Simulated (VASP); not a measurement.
**GaP in VASP 6.6.1, single-point calculation**

INCAR

```
NELM = 93
PREC = Accurate
LCHARG = .FALSE.
ISMEAR = 0
GGA = PS
EDIFF = 1E-7
LWAVE = .FALSE.
NBANDS = 16
SIGMA = 1
LREAL = .FALSE.
ISIF = 2
ENCUT = 520
IBRION = -1
LASPH = .TRUE.
NSW = 0
```

KPOINTS

```
KPOINTS created by Atomic Simulation Environment
0
Gamma
6 6 6
0 0 0
```

POSCAR

```
Ga P
 1.0000000000000000
     3.2023999999999999   -0.0510000000000000    0.0162000000000000
    -0.0510000000000000    3.2658000000000000    0.0767000000000000
     0.0162000000000000    0.0767000000000000    3.2755000000000001
 Ga  P
   1   1
Cartesian
  3.1578984599999997  0.0775004700000000  3.2883354300000001
  1.6915231199999998  1.6217051400000000  1.7621304000000002
```

The recommended PBE PAW datasets give the neutral cell 18 valence electrons.

Command

```
mpirun -np 1 vasp_std
```

Q: Predict the outcome of this run.

A: It converged. Results: gap between bands v and c on the k mesh -3.14 eV (bands overlap: a metal); least direct gap on the k mesh 0.18 eV; pressure -3.9 GPa; largest force 0.08 eV/Å. Band v is the last that the valence electrons fill when counted band by band, and c is the next.

OSZICAR

```
N       E                     dE             d eps       ncg     rms          rms(c)
DAV:   1     0.752319320369E+02    0.75232E+02   -0.89663E+03  3808   0.173E+03
DAV:   2    -0.356467308189E+01   -0.78797E+02   -0.75201E+02  4088   0.311E+02
DAV:   3    -0.882800713440E+01   -0.52633E+01   -0.52159E+01  4520   0.605E+01
DAV:   4    -0.889870162090E+01   -0.70694E-01   -0.70671E-01  4336   0.724E+00
DAV:   5    -0.889990341337E+01   -0.12018E-02   -0.12017E-02  4672   0.899E-01    0.310E+00
DAV:   6    -0.881724306280E+01    0.82660E-01   -0.13043E-01  4776   0.754E+00    0.178E+00
DAV:   7    -0.880556673289E+01    0.11676E-01   -0.18839E-02  5496   0.131E+00    0.626E-01
DAV:   8    -0.880362447674E+01    0.19423E-02   -0.28125E-03  4472   0.572E-01    0.471E-02
DAV:   9    -0.880360854135E+01    0.15935E-04   -0.14842E-04  5608   0.157E-01    0.349E-02
DAV:  10    -0.880361014408E+01   -0.16027E-05   -0.12468E-05  5216   0.460E-02    0.743E-03
DAV:  11    -0.880361004615E+01    0.97926E-07   -0.16790E-06  4728   0.114E-02    0.528E-03
DAV:  12    -0.880361016457E+01   -0.11842E-06   -0.10581E-07  3664   0.241E-03    0.141E-03
DAV:  13    -0.880361019574E+01   -0.31174E-07   -0.83112E-09  2440   0.117E-03
   1 F= -.88036102E+01 E0= -.85543276E+01  d E =-.498565E+00
```

These settings aren't sound, so the numbers aren't properties of the crystal.

The fault: smearing far too wide.

On sound settings PBEsol gives a gap of -3.13 eV on its mesh and a pressure of -4.7 GPa for the intended cell. This run's energy (σ→0) differs from it by -6 meV an atom.

Time and hardware: the VASP run behind this (2 atoms in its input) took 13 s of wall time on one MPI rank of Intel Xeon 6975P-C. The host was shared, so the time is rough.
